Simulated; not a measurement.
These are results of an electronic-structure code, DFT PBE, scalar-relativistic, plane waves, PAW, not measurements. Settings: cutoff 420 eV, Γ-centred meshes spaced at most about 0.3 Å⁻¹, and about 0.25 Å⁻¹ or finer for metals (2π included), Gaussian smearing. Spin is collinear in cells that carry moments; the others ran without spin or lost their moments.

Each guess is relaxed in cell and atoms at zero pressure, on a coarse mesh first where it starts far from rest and then on a converged one. The steps can't lower the symmetry of the start, but it can rise. Energies are static (0 K, no zero-point motion).

Two unrelaxed guesses for TiGePd3:

A.

Space group Pm-3m (No. 221). a = 4.400 Å, b = 4.400 Å, c = 4.400 Å, α = 90.00°, β = 90.00°, γ = 90.00°
```
atom  site  symmetry       x       y       z
  Ti    1a      m-3m  0.0000  0.0000  0.0000
  Ge    1b      m-3m  0.5000  0.5000  0.5000
  Pd    3d    4/mm.m  0.5000  0.0000  0.0000
```

B.

Space group Pm-3m (No. 221). a = 4.185 Å, b = 4.185 Å, c = 4.185 Å, α = 90.00°, β = 90.00°, γ = 90.00°
```tsv
atom	site	symmetry	x	y	z
Ti	1a	m-3m	0.0000	0.0000	0.0000
Ge	1b	m-3m	0.5000	0.5000	0.5000
Pd	3c	4/mm.m	0.0000	0.5000	0.5000
```

Question: Do they relax into the same structure? If not, which is lower?

Answer: No. B ends lower, by 292 meV/atom. A: Pm-3m at 17.0 Å³/atom → Pm-3m (antiperovskite type) at 20.5 Å³/atom; B: Pm-3m at 14.7 Å³/atom → Pm-3m (antiperovskite type) at 19.5 Å³/atom. Counting Pd or Ti atoms around Ge (for each partner element, those within 1.25 times its shortest distance or 1.15 times the sum of covalent radii, where it is the nearest in units of that sum or under 1.3; the shortest distance is added where it exceeds 1.18 times the sum of covalent radii), the end of A has Ge 12 from 3.3 Å and the end of B has Ge 6. End of A. Conventional cell: a = 4.678 Å. Ti has 6 Pd at 2.34 Å; Ge is surrounded by 12 Pd at 3.31 Å; Pd has 2 Ti at 2.34 Å, 4 Ge at 3.31 Å and 8 Pd at 3.31 Å. End of B. Conventional cell: a = 4.605 Å. Ti has 12 Pd at 3.26 Å; around Ge lie 6 Pd at 2.30 Å; Pd is surrounded by 2 Ge at 2.30 Å, 4 Ti at 3.26 Å and 8 Pd at 3.26 Å.

Ends held by symmetry can be saddle points. Even the lowest of the cells shown lies +0.20 eV/atom against the elements. Another magnetic order may lie lower. Some types were kept out of the candidates beforehand, so the set may lack a known form.
